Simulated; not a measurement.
**Energy ranking of ZnCd₅O₆ structures**

These are results of DFT PBE, scalar-relativistic, plane waves, PAW, not measurements. All cells share a 420 eV cutoff and Γ-centred k meshes spaced at most about 0.3 Å⁻¹ (about 0.25 or finer for metals, 2π included). No spin polarisation.

The zero of energy is the elements' standard structures at the same level (O₂ as a molecule); no fitted shifts are applied.

Temperature and zero-point effects are left out. Only the structures computed here compete, so a lower one can exist. The k mesh leaves some 4 meV/atom of noise in the energy of each metallic cell. The zero gap of P-4m2, Pmmm, P4/mmm may come from the functional, which often closes small gaps.

Invented guesses were relaxed alike, and ends that match in structure were merged. ΔE counts from the first row. Coordination counts O atoms around Cd and Zn (those within 1.25 times the shortest such distance or 1.15 times the sum of covalent radii, 1.27 where that leaves under three; a plus sign parts nearer from farther groups). The ends were matched against large subsets of the Crystallography Open Database and the Materials Project, so a missing match doesn't prove that a structure is unreported.

| # | reached from | type and space group | atoms | Å³/atom | coordination | ΔE (meV/atom) | gap on mesh (eV) | in databases |
| --- | --- | --- | --- | --- | --- | --- | --- | --- |
| 1 | Zn and Cd ordered on zinc blende sites | P-4m2 (No. 115) | 12 | 16.0 | Zn 4, Cd 4 | 0 | 0.00 | no match |
| 2 | Zn and Cd ordered on rock salt sites | Pmmm (No. 47) | 12 | 13.0 | Zn 6, Cd 6 | 28 | 0.00 | no match |
| 3 | Zn and Cd ordered on rock salt sites | P4/mmm (No. 123) | 12 | 13.1 | Zn 2+4, Cd 6 | 31 | 0.00 | no match |

The lowest: Space group P-4m2 (No. 115), tetragonal, a = 3.552 Å, c = 15.254 Å. Zn is surrounded by 4 O at 2.03 Å; Cd on a site of symmetry 2mm is surrounded by 4 O at 2.22 Å; around Cd on a second site of symmetry 2mm lie 4 O at 2.22 Å; Cd on a site of symmetry -4m2 is surrounded by 4 O at 2.22 Å; O on its first site is surrounded by 2 Zn at 2.03 Å and 2 Cd at 2.22 Å; 2 more sites not described. Its energy over the elements is −1.05 eV/atom. It lies below the elements, which doesn't yet make it stable against other compounds or structures. An observed structure of this formula, if there is one, may be missing.

Space group P-4m2 (No. 115). a = 3.552 Å, b = 3.552 Å, c = 15.254 Å, α = 90.00°, β = 90.00°, γ = 90.00°
```tsv
atom	site	symmetry	x	y	z
Zn	1b	-4m2	0.5000	0.5000	0.0000
Cd	2e	2mm.	0.0000	0.0000	0.8484
Cd	2f	2mm.	0.5000	0.5000	0.3259
Cd	1d	-4m2	0.0000	0.0000	0.5000
O	2g	2mm.	0.5000	0.0000	0.0644
O	2g	2mm.	0.0000	0.5000	0.2387
O	2g	2mm.	0.5000	0.0000	0.4129
```

The second: Space group Pmmm (No. 47), orthorhombic, a = 3.303 Å, b = 4.724 Å, c = 10.001 Å. Around Zn lie 4 O at 2.22 Å and 2 O at 2.36 Å; around Cd on a site of symmetry mm2 lie 6 O at 2.36–2.44 Å; Cd on a site of symmetry mmm has 6 O at 2.36 Å; around O on a site of symmetry mm2 lie 6 Cd at 2.36–2.37 Å; 4 more sites not described. Counting O atoms around Cd and Zn, the first has Zn 4, Cd 4 and the second has Zn 6, Cd 6. Cells relaxed within their symmetry can be saddle points. Some types were kept out of the candidates beforehand, so the set may lack a known form.
